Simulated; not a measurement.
## Candidate structures of GeBr2

These are results of an electronic-structure code, DFT, PBE, all-electron LAPW, scalar-relativistic, not measurements.

Each cell is taken as listed (from a database or a relaxation; residual pressures are under 0.6 GPa and forces under 0.08 eV/Å), on meshes of about 0.2 Å⁻¹ spacing; energies are extrapolated to zero smearing, with no zero-point or thermal terms. Other structures, the observed one among them, may be missing from this set and lie lower. No run is spin-polarised.

Question: Order the structures by energy per atom, lowest first, and give the differences.
A.
```cif
data_structure
_symmetry_space_group_name_H-M 'P-3m1'
_symmetry_Int_Tables_number 164
_cell_length_a 4.0708
_cell_length_b 4.0708
_cell_length_c 7.2819
_cell_angle_alpha 90.000
_cell_angle_beta 90.000
_cell_angle_gamma 120.000
_cell_volume 104.50
loop_
_atom_site_label
_atom_site_type_symbol
_atom_site_symmetry_multiplicity
_atom_site_Wyckoff_symbol
_atom_site_fract_x
_atom_site_fract_y
_atom_site_fract_z
_atom_site_occupancy
Ge1 Ge 1 a 0.00000 0.00000 0.00000 1
Br1 Br 2 d 0.33333 0.66667 0.22050 1
```
(CdI2 type, relaxed by us; 12×12×7 mesh on the primitive cell, smearing 0.05 eV, P = 0.0 GPa)
B.
```cif
data_structure
_symmetry_space_group_name_H-M 'Fm-3m'
_symmetry_Int_Tables_number 225
_cell_length_a 6.9990
_cell_length_b 6.9990
_cell_length_c 6.9990
_cell_angle_alpha 90.000
_cell_angle_beta 90.000
_cell_angle_gamma 90.000
_cell_volume 342.86
loop_
_atom_site_label
_atom_site_type_symbol
_atom_site_symmetry_multiplicity
_atom_site_Wyckoff_symbol
_atom_site_fract_x
_atom_site_fract_y
_atom_site_fract_z
_atom_site_occupancy
Ge1 Ge 4 a 0.00000 0.00000 0.00000 1
Br1 Br 8 c 0.25000 0.75000 0.75000 1
```
(fluorite type, relaxed by us; 11×11×11 mesh on the primitive cell, smearing 0.08 eV, P = 0.0 GPa)

Answer: A (0 meV/atom), B (208 meV/atom).

Run times: of two timed runs behind this (inputs of 3 atoms), the shorter needed 29 s of wall time and the longer 1.8 min, on one thread (processor not recorded). Launch command of the longer: `dft run input.yaml --threads 1 --pin off --max-ram 3072MiB --backend cpu --events-out ev --progress --plain --runs-dir out`. The program was a development build.
